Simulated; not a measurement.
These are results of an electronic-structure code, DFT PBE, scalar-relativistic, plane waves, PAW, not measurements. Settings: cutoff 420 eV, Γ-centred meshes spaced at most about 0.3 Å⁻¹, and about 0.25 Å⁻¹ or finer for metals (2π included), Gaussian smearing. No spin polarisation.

All energies are static (0 K, no zero-point motion).

Compare these two cells of Hf2Bi3O2, each relaxed at this level.

A.

Space group Cmmm (No. 65). a = 6.850 Å, b = 10.060 Å, c = 6.064 Å, α = 90.00°, β = 90.00°, γ = 90.00°
| atom | site | symmetry | x | y | z |
| --- | --- | --- | --- | --- | --- |
| Hf | 4e | ..2/m | 0.2500 | 0.2500 | 0.0000 |
| Bi | 4f | ..2/m | 0.2500 | 0.2500 | 0.5000 |
| Bi | 2b | mmm | 0.5000 | 0.0000 | 0.0000 |
| O | 4i | m2m | 0.5000 | 0.6529 | 0.0000 |

B.

Space group Cmmm (No. 65). a = 3.083 Å, b = 31.763 Å, c = 3.099 Å, α = 90.00°, β = 90.00°, γ = 90.00°
```
atom  site  symmetry       x       y       z
  Hf    4i       m2m  0.5000  0.6879  0.0000
  Bi    4j       m2m  0.0000  0.6080  0.5000
  Bi    2a       mmm  0.0000  0.0000  0.0000
   O    4j       m2m  0.0000  0.7074  0.5000
```

Question: Which would you expect to be lower, and how large is the difference?

Answer: B is lower, by 55 meV/atom. A has space group Cmmm (No. 65), 29.8 Å³/atom and no gap on its mesh; B has space group Cmmm (No. 65), 21.7 Å³/atom and no gap. Counting Bi or Hf atoms around O (for each partner element, those within 1.25 times its shortest distance or 1.15 times the sum of covalent radii, where it is the nearest in units of that sum or under 1.3), A has O 2 and B has O 4. The denser one is the lower, and pressure would at first widen the difference. Both come from invented guesses.

Spin–orbit coupling, which can matter for Bi and Hf, is left out. In Cmmm at 29.8 Å³/atom, Cmmm at 21.7 Å³/atom an odd number of electrons in the primitive cell allows no gap without spin; a larger cell or a magnetic state could open one. A magnetic state wasn't ruled out in cells without spin, among them Cmmm at 29.8 Å³/atom, Cmmm at 21.7 Å³/atom. Cells relaxed within their symmetry can be saddle points.
